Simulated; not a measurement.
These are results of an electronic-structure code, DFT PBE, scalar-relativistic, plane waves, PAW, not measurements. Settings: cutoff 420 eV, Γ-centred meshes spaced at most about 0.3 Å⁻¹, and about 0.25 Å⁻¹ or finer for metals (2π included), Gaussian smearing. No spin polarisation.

Temperature and zero-point effects are left out.

Question: Order these relaxed structures of In2Ge by energy, lowest first, with the energy over the lowest of them.
A.

```
In Ge
1.0
    -1.91005    1.91005    5.05083
     1.91005   -1.91005    5.05083
     1.91005    1.91005   -5.05083
In Ge
2 1
Cartesian
  0.0000 0.0000 6.6514
  0.0000 0.0000 3.4503
  0.0000 0.0000 0.0000
```

B.

```
In Ge
1.0
     3.46589    0.00000    0.00000
    -1.73294    3.00155    0.00000
     0.00000    0.00000   14.56960
In Ge
4 2
Direct
  0.33333 0.66667 0.59221
  0.66667 0.33333 0.09221
  0.33333 0.66667 0.90779
  0.66667 0.33333 0.40779
  0.33333 0.66667 0.25000
  0.66667 0.33333 0.75000
```

Answer: A (0 meV/atom), B (13 meV/atom). Forms: A MoSi2 (C11b) type, I4/mmm; B anti-2H molybdenite type, P6_3/mmc. Counting Ge atoms around In (those within 1.25 times the shortest such distance or 1.15 times the sum of covalent radii, 1.27 where that leaves under three; a plus sign parts nearer from farther groups; the shortest distance is added where it exceeds 1.18 times the sum of covalent radii): A has In 4+1 from 3.1 Å; B has In 3. Both come from invented guesses. Even the lowest of the cells shown lies +0.15 eV/atom against the elements.

For metals, differences of a few meV/atom aren't resolved. Cells relaxed within their symmetry can be saddle points. Some types were kept out of the candidates beforehand, so the set may lack a known form.
